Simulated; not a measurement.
Band structure of CuS

```yaml
crystal:
  lattice:
    - [3.61781, 0.00000, 0.00000]
    - [-1.80891, 3.13312, 0.00000]
    - [0.00000, 0.00000, 6.24670]
  atoms:
    - { symbol: Cu, position: [0.33333, 0.66667, 0.00772] }
    - { symbol: Cu, position: [0.66667, 0.33333, 0.50772] }
    - { symbol: S, position: [0.33333, 0.66667, 0.36828] }
    - { symbol: S, position: [0.66667, 0.33333, 0.86828] }
```

Atoms are numbered in the order listed.

The cell was built from the wurtzite type and relaxed in the same program, and has space group P6_3mc; it needn't be a known or the stable phase.

Theory: DFT, PBE, all-electron LAPW, scalar-relativistic.

Settings: a Γ-centred 10×10×6 k mesh, Fermi–Dirac smearing of 0.03 eV, basis error target 1 meV/atom, no spin polarisation.

Points in fractions of the reciprocal vectors of this cell: Γ (0, 0, 0), M (0.5, 0, 0), K (0.333, 0.333, 0), A (0, 0, 0.5), L (0.5, 0, 0.5), H (0.333, 0.333, 0.5). The path joins them by straight lines in the order Γ–M–K–Γ–A–L–H–A–L; legs that retrace an earlier one aren't tabulated. Energies are in eV from the Fermi level.

Question: Is there a gap?

Answer: none: bands cross the Fermi level, a metal.

Question: List the levels between -20 and 7.5 eV at the symmetry points.

Answer: 
Γ: -13.71, -12.76, -5.58, -4.17, -3.95 (×2), -3.76 (×2), -2.56 (×2), -2.39 (×2), -2.35, 0.22 (×2), 1.07, 1.27 (×2), 3.37, 4.91, 6.96
M: -12.62, -12.29, -5.30, -5.02, -4.11, -3.92, -3.88, -3.46, -2.67, -2.36, -2.32, -2.28, -2.11, -2.06, -1.83, -1.32, -0.60, 0.30, 4.98, 5.30, 5.71
K: -12.35 (×2), -4.47 (×3), -4.42, -3.96 (×2), -2.69, -2.57 (×2), -2.54, -2.10, -1.79 (×2), -1.10 (×2), -0.77, 4.55, 7.25 (×2)
A: -13.28 (×2), -4.80 (×2), -3.87 (×4), -2.46 (×4), -1.17 (×2), 0.72 (×4), 5.01 (×2)
L: -12.45 (×2), -5.46 (×2), -3.85 (×2), -3.70 (×2), -2.34 (×4), -2.23 (×2), -0.76 (×2), -0.52 (×2), 4.46 (×2), 6.27 (×2)
H: -12.34 (×2), -5.02 (×2), -4.44 (×2), -3.55 (×2), -2.61 (×2), -2.32 (×2), -2.04 (×2), -1.56 (×2), -0.57 (×2), 5.57 (×2), 6.70 (×2)

The run behind this (4 atoms in its input) took 2.4 min (wall time) on one thread (processor not recorded). The program was a development build.
